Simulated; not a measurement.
**Notes on Cd$_{3}$CuNi$_{2}$H$_{8}$**

```
CELL_PARAMETERS angstrom
3.41368 3.35948 0.02563
3.42734 -3.37333 -0.00191
0.36767 -0.02911 -6.77685
ATOMIC_POSITIONS crystal
H 0.26761 0.27402 0.51975
H 0.73094 0.72797 0.48808
Ni 0.00280 0.00109 0.99750
H 0.25450 0.25380 0.88409
H 0.74207 0.75192 0.11553
H 0.42677 0.41514 0.28402
H 0.58395 0.57710 0.71583
H 0.22495 0.77588 0.00154
H 0.78199 0.21934 0.99769
Ni 0.49591 0.50593 0.50215
Cd 0.57758 0.02126 0.75295
Cu 0.98978 0.43473 0.24116
Cd 0.43447 0.97570 0.24846
Cd 0.01594 0.56519 0.75755
```

Method: PBE, no spin polarisation; PAW, plane waves to 420 eV, 4×4×3 (shifted by 0.5, 0.5, 0 steps) mesh, fermi-dirac occupations (width 0.1 eV), atoms fixed.

Q: What is the formation energy?

A: 0.32 eV an atom against the elements' usual phases (free molecules for gases, crystals otherwise, with no correction for O₂ or N₂), so at this geometry it isn't bound against them. Relaxing would lower it.

Q: Where is the largest force?

A: The largest is on H4: 1.65 eV/Å, components (-1.45, 0.07, -0.78). It makes 4° with the line to a nearest neighbour, Ni3 at 1.85 Å, pointing towards it.

Q: Is there a gap?

A: It is a metal, with about 2.4 states/eV a cell as the mean within 0.25 eV of the Fermi level, mostly H s (23 %), Cd s (23 %) and Ni d (22 %).

Q: Is the cell too large or too small?

A: The pressure is -4.8 GPa (compression positive), so with the atoms held at these fractions the cell would first shrink; the forces are large, so a full relaxation may end otherwise. The principal stresses -9.6, -2.6, -2.2 GPa differ, so its shape would change too.

Q: Describe some of the short contacts.

A: Ni–H at 1.48 Å: least valence density 0.89 e/Å³ and ELF 0.48 there. H–H at 1.81 Å: least valence density 0.33 e/Å³ and ELF 0.32 there. H–Cd at 2.02 Å: least valence density 0.33 e/Å³ and ELF 0.25 there. These are pseudo-fields; inside the PAW spheres they differ from the all-electron ones.

Origin: a cell with a point defect, so it need not be a known compound. Caveats: no spin polarisation, so a magnetic state may lie lower; the k mesh is coarse if the cell is a metal; atoms or cell far from equilibrium.

The run behind this (14 atoms in its input) took 41 s of wall time on 2 threads (processor not recorded). The program was a development build.
